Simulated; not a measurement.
Theory: DFT PBE, scalar-relativistic, plane waves, PAW. All cells share a 420 eV cutoff and Γ-centred k meshes spaced about 0.3 Å⁻¹ or finer (0.25 for metals, 2π included). No spin polarisation.

This relaxed Sn₄Ge₃Te cell comes from a structure search over trial cells.

```
Sn Ge Te
1.0
     4.25055   -5.93090    0.00000
     4.25055    5.93090    0.00000
     0.00000    0.00000    4.14545
Sn Ge Te
4 3 1
Direct
  0.24053 0.75947 0.00000
  0.77196 0.77196 0.50000
  0.22804 0.22804 0.50000
  0.75947 0.24053 0.00000
  0.00000 0.50000 0.50000
  0.50000 0.00000 0.50000
  0.00000 0.00000 0.00000
  0.50000 0.50000 0.00000
```

Task: Is this structure dynamically stable?

Result: As far as tested, yes. The phonons on a 1×1×2 q mesh of the computed 8-atom cell show no imaginary mode. (Phonon run: 6×6×8 k mesh, Gaussian smearing of 0.10 eV.) After random moves of the atoms it relaxes back. The optical modes at Γ run from 14 to 145 cm⁻¹, and the highest mode on the mesh lies at 150 cm⁻¹. Sn on a site of symmetry m2m has 5 Ge at 2.85–2.97 Å and 1 Te at 3.08 Å; around Sn on a site of symmetry 2mm lie 4 Ge at 2.84–2.97 Å and 2 Te at 3.11 Å; around Ge on a site of symmetry 2/m lie 6 Sn at 2.97 Å; Te is surrounded by 6 Sn at 3.08–3.11 Å; 1 more site not described. The phonon run warned that its eigensolver hadn't fully converged.

Spin–orbit coupling, which can matter for Te, is left out. Phonons of metals hang on the k mesh and the smearing.

Wall-clock times, where recorded: PBE cell relaxation (8 atoms), 4.5 min on one thread; PBE phonon run, 18 min on 3 threads. They ran on Intel Xeon 6975P-C (Granite Rapids). Launch command of the longer: `dft run input.yaml --threads 3 --pin off --max-ram 7680MiB --backend cpu --events-out ev --progress --plain --runs-dir out`. Each time covers all that its run computed. The hosts were shared with other jobs. The program was a development build.
